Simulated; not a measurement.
The calculation used DFT PBE, scalar-relativistic, plane waves, PAW. The screen uses 420 eV, coarse Γ-centred meshes (up to 0.6 Å⁻¹ on the start cell), Gaussian smearing of 0.2 eV, tolerances of 0.08 eV/Å and 0.8 GPa and 16 steps at most, with the symmetry of each start kept. No spin polarisation. Energies are free energies per atom, good to about 0.1 eV/atom between metallic cells, end volumes are rough, and groups of ends are read at 0.1 Å.

Two trial cells of CsYZnTe3, not yet relaxed:

A.

```
CELL_PARAMETERS angstrom
6.72339 0.00000 0.00000
-3.36170 5.82263 0.00000
0.00000 0.00000 5.79522
ATOMIC_POSITIONS crystal
Cs 0.66667 0.33333 0.95268
Y 0.33333 0.66667 0.04023
Zn 0.00000 0.00000 0.16310
Te 0.15296 0.84704 0.45865
Te 0.15296 0.30592 0.45865
Te 0.69408 0.84704 0.45865
```

B.

```
CELL_PARAMETERS angstrom
-3.09833 3.16544 5.74240
3.09833 -3.16544 5.74240
3.09833 3.16544 -5.74240
ATOMIC_POSITIONS crystal
Cs 0.50000 0.00000 0.50000
Y 0.00000 0.00000 0.00000
Zn 0.00000 0.50000 0.50000
Te 0.50000 0.50000 0.00000
Te 0.74336 0.74336 0.00000
Te 0.25664 0.25664 0.00000
```

Task: Which is lower as given, and which after relaxing?

Result: As given, A is lower by 0.21 eV/atom. Relaxed, A is lower by 0.69 eV/atom, so the order holds. A goes from P3m1 at 37.8 Å³/atom to P3m1 at 35.6 Å³/atom and gains 0.70 eV/atom. B goes from Immm at 37.5 Å³/atom to Immm at 48.6 Å³/atom and gains 0.22 eV/atom. The closest pair in A goes from Zn–Te at 2.47 Å to Zn–Te at 2.93 Å. The closest pair in B goes from Te–Te at 2.79 Å to Y–Te at 2.77 Å. At the end: counting Te atoms around Cs, Y and Zn (those within 1.25 times the shortest such distance or 1.15 times the sum of covalent radii; a plus sign parts nearer from farther groups; the shortest distance is added where it is long for a bond), A has Cs 12, Y 6, Zn 6 and B has Cs 2, Y 2, Zn 2+4 from 3.7 Å. B holds Te–Te units of three or more atoms (shortest 2.96 Å); in A the shortest Te–Te distance is 3.81 Å.

Spin–orbit coupling, which can matter for Te, is left out.

Cost: of two of the runs behind this (PBE cell relaxation; inputs of 6 atoms), the shorter took 1.7 min of wall time and the longer 2.6 min, on one thread of Intel Xeon at 2.7 GHz. Launch command: `dft run input.yaml --threads 1 --pin off --max-ram 2560MiB --backend cpu --events-out ev --progress --plain --runs-dir out`. The hosts were shared with other jobs. The program was a development build.
